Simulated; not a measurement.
LaBPd3 with magnetization.spin_polarized, scf.max_iter changed

All numbers are calculated (PBE, no spin polarisation, no spin-orbit coupling; PAW set soft_2, 420 eV, k-mesh 8×8×8), not measured. These are the settings of the reference run.

Cell:

```yaml
crystal:
  lattice:
    - [4.41213, 0.00000, 0.00000]
    - [0.00000, 4.41213, 0.00000]
    - [0.00000, 0.00000, 4.41213]
  atoms:
    - { symbol: La, position: [0.00000, 0.00000, 0.00000] }
    - { symbol: Pd, position: [0.00000, 0.50000, 0.50000] }
    - { symbol: Pd, position: [0.50000, 0.00000, 0.50000] }
    - { symbol: Pd, position: [0.50000, 0.50000, 0.00000] }
    - { symbol: B, position: [0.50000, 0.50000, 0.50000] }
```

The reference run of this cell is solved again as a single point with these keys changed:

| key | reference run | changed run |
| --- | --- | --- |
| magnetization.spin_polarized | not typed | [1, 2] |
| scf.max_iter | not typed | 50 |

**Question.** How far do the results move?

**Answer.** It is refused before the calculation starts. Message: Error: YAML parse error: error: line 26 column 19: expected string scalar
  --> <input>:26:19
   |
24 |   stress: true
25 | magnetization:
26 |   spin_polarized: [1, 2]
   |                   ^ expected string scalar
